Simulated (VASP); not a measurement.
# CdI₂: layer in an electric field

CdI₂, sheet, 3 atoms in the cell. PBE; PAW potentials I, Cd (PBE set).

Vacuum (Å): 14; k-point spacing in the plane (1/Å): 0.25; Starting cell: layer relaxed first with the same functional; Layers: 1; Field step (eV/Å): 0.05.

## Input

INCAR.step1:
```
SYSTEM = CdI2
PREC = Accurate
ENCUT = 360
EDIFF = 1E-7
ISMEAR = 0
SIGMA = 0.02
LREAL = .False.
LASPH = .True.
ALGO = Normal
NELM = 150
LWAVE = .False.
LCHARG = .False.
GGA = PE
KPAR = 4
LDIPOL = .True.
IDIPOL = 3
DIPOL = 0.5 0.5 0.5
AMIN = 0.01
EFIELD = -0.05
```

INCAR.step2, as INCAR.step1 but for:
```
- EFIELD = -0.05
```

INCAR.step3 changes the same tag again: EFIELD = 0.05.

KPOINTS:
```
Automatic mesh
0
Gamma
  12 7 1
  0 0 0
```

POSCAR:
```
CdI2
1.0
    4.3315698368      0.0000000000      0.0000000000
    6.4973547552      3.7512495170      0.0000000000
    0.0000000000      0.0000000000     17.4413879016
I Cd
2 1
Direct
    0.0000000000      1.0000000000      0.4013442072
    0.0000000002      0.3333333332      0.5986557928
    0.0000000001      0.6666666666      0.5000000002
```

Commands (each step's output is kept before the next begins):
```
cat potpaw_PBE.64/I/POTCAR potpaw_PBE.64/Cd/POTCAR > POTCAR
cp INCAR.step1 INCAR
mpirun -np 4 vasp_std > vasp.out
rm WAVECAR CHG
cp INCAR.step2 INCAR
mpirun -np 4 vasp_std > vasp.out
rm WAVECAR CHG
cp INCAR.step3 INCAR
mpirun -np 4 vasp_std > vasp.out
```

## Result

- Polarisability along the normal (Å³ per cell): 6.97
- 4 pi alpha over area (Å): 5.39

Field series:

| EFIELD (eV/Å) | dipole along z (e Å, as printed) | gap on the mesh (eV) |
|---|---|---|
| -0.050 | -0.0242 | 2.479 |
| 0.000 | 0.0000 | 2.479 |
| 0.050 | 0.0242 | 2.479 |

Limits: The ions are held, so this is the electronic part of the response.

VASP 6.6.1 took 297 s on 4 cores (Intel Xeon Platinum 8488C (Sapphire Rapids)), a shared host.
